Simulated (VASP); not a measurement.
AlAs (zincblende): gaps by functional in VASP

```
CELL_PARAMETERS angstrom
0.00000 2.83892 2.83892
2.83892 0.00000 2.83892
2.83892 2.83892 0.00000
ATOMIC_POSITIONS crystal
Al 0.00000 0.00000 0.00000
As 0.25000 0.25000 0.25000
```

All runs share this cell. Band v is the last that the valence electrons fill when counted band by band, and c is the next. A negative gap between them is a band overlap, as in a metal.

```csv
level,gap (eV),least direct gap (eV),pressure (GPa)
PBE,1.45,1.99,2.1
r²SCAN,1.81,2.63,0.0
LDA,1.35,1.81,-1.5
PBEsol,1.33,1.91,0.1
PBE with spin–orbit coupling,1.35,1.89,–
HSE06,2.10,2.85,0.0
PBE0,2.76,3.50,-0.1
```
